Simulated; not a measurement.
Computed with an electronic-structure code, DFT PBE, scalar-relativistic, plane waves, PAW. Settings: cutoff 420 eV, Γ-centred meshes spaced at most about 0.3 Å⁻¹ (2π included), Gaussian smearing. No spin polarisation in the final relaxations.

These are static total energies at zero pressure.

Two relaxed structures of MgZn₃O₄:

A.

Space group P-43m (No. 215). a = 4.613 Å, b = 4.613 Å, c = 4.613 Å, α = 90.00°, β = 90.00°, γ = 90.00°
```csv
atom,site,symmetry,x,y,z
Mg,1b,-43m,0.5000,0.5000,0.5000
Zn,3d,-42.m,0.5000,0.0000,0.0000
O,4e,.3m,0.2517,0.7483,0.2517
```

B.

Space group Cmmm (No. 65). a = 6.092 Å, b = 8.620 Å, c = 3.054 Å, α = 90.00°, β = 90.00°, γ = 90.00°
```tsv
atom	site	symmetry	x	y	z
Mg	2b	mmm	0.5000	0.0000	0.0000
Zn	2a	mmm	0.0000	0.0000	0.0000
Zn	4f	..2/m	0.2500	0.2500	0.5000
O	4i	m2m	0.5000	0.7520	0.0000
O	4h	2mm	0.7450	0.0000	0.5000
```

Question: Which is lower in energy, and by how much?

Answer: A is lower, by 90 meV/atom. A has Mg and Zn ordered on zinc blende sites, space group P-43m (No. 215), 12.3 Å³/atom and a gap of 1.29 eV on its mesh; B has Mg and Zn ordered on rock salt sites, space group Cmmm (No. 65), 10.0 Å³/atom and a gap of 1.19 eV. Counting O atoms around Mg and Zn (those within 1.25 times the shortest such distance or 1.15 times the sum of covalent radii, 1.27 where that leaves under three), A has Mg 4, Zn 4 and B has Mg 6, Zn 6. The lower one is the more open, so pressure narrows the difference. In A, around Mg lie 4 O at 1.98 Å; Zn is surrounded by 4 O at 2.00 Å; O has 1 Mg at 1.98 Å and 3 Zn at 2.00 Å. In B, Mg is surrounded by 6 O at 2.14 Å; Zn on a site of symmetry mmm has 6 O at 2.17–2.18 Å; O on a site of symmetry m2m has 1 Mg at 2.14 Å and 5 Zn at 2.16–2.17 Å; 2 more sites not described. Both come from invented guesses.

Kohn–Sham gaps at this level usually fall short of measured ones. With atoms moved at random, P-43m came back. Other cells relaxed within their symmetry can be saddle points.

The preference for the zinc blende arrangement follows the majority cation. Zn, with its filled 3d shell and fairly covalent Zn–O bonds of sp³ character, favours tetrahedral coordination, whereas the more ionic Mg–O bond favours the octahedral sites of rock salt. With three Zn for each Mg, the gain at Zn probably outweighs the cost of placing Mg in a tetrahedron, and a composition richer in Mg should eventually reverse the order.

The bonds lengthen from 1.98–2.00 Å in A to 2.14 Å and above in B, as expected when each cation shares its bonding among six neighbours instead of four. The denser packing of B thus comes from higher coordination, not shorter bonds. Mg–O and Zn–O lengths stay close within each structure, so size mismatch should add little strain to either ordering.

The 90 meV/atom ranks these two orderings only; it doesn't establish a ground state, since wurtzite, the stable form of ZnO, and separation into ZnO and MgO were not compared.

Time and hardware: of two of the runs behind this (PBE cell relaxation; inputs of 8 atoms), the shorter took 69 s of wall time and the longer 89 s, on one thread of Intel Xeon at 2.5 GHz (Skylake/Cascade Lake). Launch command: `dft run input.yaml --threads 1 --pin off --max-ram 2560MiB --backend cpu --events-out ev --progress --plain --runs-dir out`. The hosts were shared, so the times are rough. The program was a development build.
